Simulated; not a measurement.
# What a change of settings does to a run on TiAs

The cell was built from the CsCl type and relaxed in the same program; it needn't be a known or the stable phase. The listed cell was then made from it by scaling, straining or moving an atom.

First run: DFT, PBE, all-electron LAPW, scalar-relativistic.

Command: `dft run input.yaml --threads 1 --pin off --max-ram 2048MiB --backend cpu --events-out ev --progress --plain --runs-dir out` The run took 33 s on 1 thread of Arm Neoverse N1 (shared host).

```yaml
crystal:
  lattice:
    - [3.1304521758, 0.0, 0.0]
    - [0.0, 3.1304521758, 0.0]
    - [0.0, 0.0, 3.1304521758]
  atoms:
    - { symbol: Ti, position: [0.0, 0.0, 0.0] }
    - { symbol: As, position: [0.5, 0.5, 0.5] }
kpoints:
  mp_grid: { grid: [12, 12, 12] }
scf:
  occupations: { method: fermi_dirac, width: 0.03 }
hamiltonian:
  xc: pbe
  pseudopotentials: { kind: all_electron, lapw: { basis_error: 0.00025 } }
output:
  forces: true
  stress: true
  eigenvalues: true
```

Result: converged; pressure 8.41 GPa; 7 SCF iterations.

Spin polarisation is left out, and whether a magnetic state lies lower isn't shown here.

The input is then changed:

```diff
@@ -14,4 +14,5 @@
   xc: pbe
   pseudopotentials: { kind: all_electron, lapw: { basis_error: 0.00025 } }
+  dispersion: d3bjatm
 output:
   forces: true
```

(1) Predict the outcome of the changed run.

Results:

(1) It converged; pressure 2.78 GPa; 7 SCF iterations.
